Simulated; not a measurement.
MgGeP₂, ordered on the zincblende lattice (R3m) with 4 atoms a cell, relaxed with r2SCAN. Space group R3m (No. 160), trigonal; conventional cell a = 3.972 Å, c = 19.825 Å, 22.57 Å³ an atom. Around Mg lie 4 P at 2.43–2.62 Å; around Ge lie 4 P at 2.23–2.48 Å; around P lie 1 Ge at 2.23 Å and 3 Mg at 2.43 Å; around P lie 3 Ge at 2.48 Å and 1 Mg at 2.62 Å.

```yaml
crystal:
  lattice:
    - [1.98599, 1.14661, 6.60823]
    - [-1.98599, 1.14661, 6.60823]
    - [0.00000, -2.29323, 6.60823]
  atoms:
    - { symbol: Mg, position: [0.00547, 0.00547, 0.00547] }
    - { symbol: Ge, position: [0.49182, 0.49182, 0.49182] }
    - { symbol: P, position: [0.37952, 0.37952, 0.37952] }
    - { symbol: P, position: [0.87319, 0.87319, 0.87319] }
```

The questions ask for values computed with a plane-wave code on this geometry. These are computed values for a non-magnetic cell that may be hypothetical; none is a measurement.

Given (8×8×8 mesh): With PBE the bands overlap by 0.16 eV (counted from 1, band 17 peaks at Γ and band 18 bottoms out at T): no gap.

(1) How does the gap change from PBE to LDA (8×8×8)?

(2) Estimate the gap with PBE+SOC on 8×8×8.

(3) How does the gap change from PBE to r2SCAN (8×8×8)?

(4) Roughly how does the cost of the PBE+SOC run (8×8×8) compare with r2SCAN's (8×8×8)?

Results:

(1) With LDA the bands overlap by 0.16 eV (counted from 1, band 17 peaks at Γ and band 18 bottoms out at T): no gap.

(2) PBE+SOC gives no gap: the lowest nominally empty band dips 0.12 eV below the top of the last filled one (its bottom at T, the top at Γ), so the cell is a metal or semimetal at this level.

(3) With r2SCAN the bands overlap by 0.13 eV (counted from 1, band 17 peaks at Γ and band 18 bottoms out at Γ–T (0.75 of the way from Γ)): no gap.

(4) About 2.2 times as much (90 core-seconds against 40 core-seconds, on 2 threads of Arm Neoverse V1, with other jobs on the host).

Only the levels marked +SOC include spin-orbit coupling.
